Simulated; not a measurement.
**LaTl3: what a change of scf.occupations.width, scf.occupations.method, scf.eigensolver.kind, basis.precision does**

All numbers are calculated (PBE, no spin polarisation, no spin-orbit coupling; PAW set soft_2, 420 eV, k-mesh 6×6×6), not measured. These are the settings of the reference run.

Cell:

```cif
data_structure
_symmetry_space_group_name_H-M 'P 1'
_symmetry_Int_Tables_number 1
_cell_length_a 4.9040
_cell_length_b 4.9040
_cell_length_c 4.9040
_cell_angle_alpha 90.000
_cell_angle_beta 90.000
_cell_angle_gamma 90.000
_cell_volume 117.94
loop_
_atom_site_label
_atom_site_type_symbol
_atom_site_fract_x
_atom_site_fract_y
_atom_site_fract_z
_atom_site_occupancy
La1 La 0.00000 0.00000 0.00000 1
Tl1 Tl 0.00000 0.50000 0.50000 1
Tl2 Tl 0.50000 0.50000 0.00000 1
Tl3 Tl 0.50000 0.00000 0.50000 1
```

The reference run of this cell is solved again as a single point with these keys changed:

| key | reference run | changed run |
| --- | --- | --- |
| scf.occupations.width | 0.05 | not typed |
| scf.occupations.method | gaussian | tetrahedron |
| scf.eigensolver.kind | not typed | davidson |
| basis.precision | not typed | f64 |

Problem. How does the changed run end?

Solution. 

| quantity | reference run | changed run |
| --- | --- | --- |
| energy, changed less reference (meV an atom) | 0 | 3.0 |
| pressure (GPa) | 0.0 | 0.0 |
| largest force (eV/Å) | 0.00 | 0.00 |
| gap on the mesh (eV) | 0.00 | 0.00 |

The energy moves by 3.0 meV an atom (0.01 eV for the cell). It took 6 iterations from the trained starting density.

Caveats: a single point, atoms not relaxed again; the program warns that forces and stress by tetrahedra needn't match the slope of the energy.

Of two timed runs behind this (inputs of 4 atoms), the shorter needed 1.1 s of wall time and the longer 4.4 s, on 8 threads of Arm Neoverse V1. For example: PBE cell relaxation, 4.4 s. Launch command: `dft run input.yaml --threads 8 --pin off --max-ram 14336MiB --backend cpu --events-out ev --progress --plain --runs-dir out`. The hosts were shared with other jobs. The program was a development build.
